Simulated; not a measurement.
# Equilibrium volume of MgS by functional

```cif
data_structure
_symmetry_space_group_name_H-M 'F-43m'
_symmetry_Int_Tables_number 216
_cell_length_a 5.6967
_cell_length_b 5.6967
_cell_length_c 5.6967
_cell_angle_alpha 90.000
_cell_angle_beta 90.000
_cell_angle_gamma 90.000
_cell_volume 184.88
loop_
_atom_site_label
_atom_site_type_symbol
_atom_site_symmetry_multiplicity
_atom_site_Wyckoff_symbol
_atom_site_fract_x
_atom_site_fract_y
_atom_site_fract_z
_atom_site_occupancy
Mg1 Mg 4 a 0.00000 0.00000 0.00000 1
S1 S 4 d 0.25000 0.25000 0.75000 1
```

The runs use the primitive cell with vectors (0.000, 2.848, 2.848), (2.848, 0.000, 2.848), (2.848, 2.848, 0.000) Å, to which the k mesh refers.

The cell was built from the zincblende type and relaxed in the same program, and has space group F-43m; it needn't be a known or the stable phase.

All-electron LAPW, scalar-relativistic.

Sampling and basis: a Γ-centred 13×13×13 k mesh, Fermi–Dirac smearing of 0.05 eV, basis error target 0.5 meV/atom, no spin polarisation.

With PBE, a Birch–Murnaghan fit over five volumes gives V0 = 23.12 Å³/atom, B0 = 55.1 GPa and B0′ = 4.06. At the listed cell (23.11 Å³/atom) the functionals give these pressures:

| functional | P (GPa) |
| --- | --- |
| PBE | 0.03 |
| LDA | -2.99 |
| PBEsol | -1.33 |
| r²SCAN | -1.08 |

Problem. Taking the stiffness at this cell, B = B0 + B0′P = 55.2 GPa, to hold for all functionals, estimate each one's zero-pressure volume for this shape.

Solution. Murnaghan's form from the cell, V0 = V (1 − B0′P/B)^(−1/B0′), gives LDA 22.01, PBEsol 22.58, r²SCAN 22.68 Å³/atom, against 23.12 for PBE; in length, LDA -1.6 %, PBEsol -0.8 %, r²SCAN -0.6 % from PBE. Each functional's own stiffness differs, by 20 to 30 % at times, and the shifts of volume are uncertain by as much.

Timing: 8 timed runs behind this (inputs of 2 atoms) took 20 to 27 s of wall time each (median 22 s), on one thread (processor not recorded). Launch command of the longest: `dft run input.yaml --threads 1 --pin off --max-ram 2048MiB --backend cpu --events-out ev --progress --plain --runs-dir out`. The program was a development build.
